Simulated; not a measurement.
Method: DFT PBE, scalar-relativistic, plane waves, PAW. All cells share a 420 eV cutoff and Γ-centred k meshes spaced at most about 0.3 Å⁻¹ (about 0.25 or finer for metals, 2π included). No spin polarisation.

All energies are static (0 K, no zero-point motion).

Compare these two cells of BaHf2O4, each relaxed at this level.

A.

Space group Fd-3m:1 (No. 227). a = 9.641 Å, b = 9.641 Å, c = 9.641 Å, α = 90.00°, β = 90.00°, γ = 90.00°
| atom | site | symmetry | x | y | z |
| --- | --- | --- | --- | --- | --- |
| Ba | 8a | -43m | 0.5000 | 0.0000 | 0.5000 |
| Hf | 16d | .-3m | 0.3750 | 0.6250 | 0.3750 |
| O | 32e | .3m | 0.3985 | 0.1015 | 0.1015 |

B.

Space group P4/mmm (No. 123). a = 3.984 Å, b = 3.984 Å, c = 8.093 Å, α = 90.00°, β = 90.00°, γ = 90.00°
```csv
atom,site,symmetry,x,y,z
Ba,1a,4/mmm,0.0000,0.0000,0.0000
Hf,2h,4mm,0.5000,0.5000,0.2980
O,4i,2mm.,0.0000,0.5000,0.2331
```

Question: Which form is favoured at zero pressure, and by what margin per atom?

Answer: B is lower, by 103 meV/atom. A has the spinel type, space group Fd-3m (No. 227), 16.0 Å³/atom and no gap on its mesh; B has space group P4/mmm (No. 123), 18.3 Å³/atom and a gap of 0.03 eV. Counting O atoms around Ba and Hf (those within 1.25 times the shortest such distance or 1.15 times the sum of covalent radii, 1.27 where that leaves under three), A has Ba 4, Hf 6 and B has Ba 8, Hf 4. The lower one is the more open, so pressure narrows the difference. In A, around Ba lie 4 O at 2.48 Å and 12 Hf at 4.00 Å; Hf has 6 O at 2.21 Å, 6 Hf at 3.41 Å, 2 O at 3.78 Å and 6 Ba at 4.00 Å; O is surrounded by 3 Hf at 2.21 Å, 1 Ba at 2.48 Å and 3 O at 2.77 Å. In B, Ba is surrounded by 8 O at 2.74 Å and 8 Hf at 3.71 Å; Hf is surrounded by 4 O at 2.06 Å, 1 Hf at 3.27 Å and 4 Ba at 3.71 Å; around O lie 2 Hf at 2.06 Å and 2 Ba at 2.74 Å. Both come from invented guesses. The lowest form computed isn't among them: it has space group Cmmm (No. 65), 16.1 Å³/atom and lies 45 meV/atom below the best shown.

These runs have no spin–orbit coupling, which can matter for Hf. Cells relaxed within their symmetry can be saddle points. Some candidate types were left out of the draw beforehand, so a known form may be missing.
